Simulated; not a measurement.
Level of theory: DFT PBE, scalar-relativistic, plane waves, PAW. All cells share a 420 eV cutoff and Γ-centred k meshes spaced at most about 0.3 Å⁻¹ (about 0.25 or finer for metals, 2π included). No spin polarisation.

These are static total energies at zero pressure.

Question: Order these relaxed structures of Al2Pt by energy, lowest first, with the energy over the lowest of them.
A.

```xyz
3
Lattice="4.3632 0.0000 0.0000 -2.1816 3.7786 0.0000 0.0000 0.0000 2.8623" Properties=species:S:1:pos:R:3 pbc="T T T"
Al    0.0000    2.5191    0.6970
Al    2.1816    1.2595    2.1653
Pt    0.0000    0.0000    0.0000
```

B.

```xyz
6
Lattice="5.9583 0.0000 0.0000 0.0000 5.9583 0.0000 0.0000 0.0000 2.8367" Properties=species:S:1:pos:R:3 pbc="T T T"
Al    3.9674    4.9701    1.4184
Al    1.9909    0.9883    1.4184
Al    0.9883    3.9674    1.4184
Al    4.9701    1.9909    1.4184
Pt    0.0000    0.0000    0.0000
Pt    2.9792    2.9792    0.0000
```

C.

```xyz
3
Lattice="4.4483 0.0000 0.0000 -2.2241 3.8523 0.0000 0.0000 0.0000 2.7450" Properties=species:S:1:pos:R:3 pbc="T T T"
Al    0.0000    2.5682    1.3725
Al    2.2241    1.2841    1.3725
Pt    0.0000    0.0000    0.0000
```

Answer: B (0 meV/atom), A (180 meV/atom), C (407 meV/atom). Forms: B P4/mbm; A P-3m1; C P6/mmm. Counting all near atoms (those within 1.25 times the shortest distance at each site; a plus sign parts nearer from farther groups): B has Al 7+4, Pt 10; A has Al 11, Pt 8; C has Al 11, Pt 14. All come from invented guesses. The lowest form computed isn't among them: it has the fluorite type, space group Fm-3m (No. 225), 17.5 Å³/atom, is reached from a cell as deposited in COD and lies 257 meV/atom below the best shown.

These runs have no spin–orbit coupling, which can matter for Pt. Cells relaxed within their symmetry can be saddle points. Some types were kept out of the candidates beforehand, so the set may lack a known form.
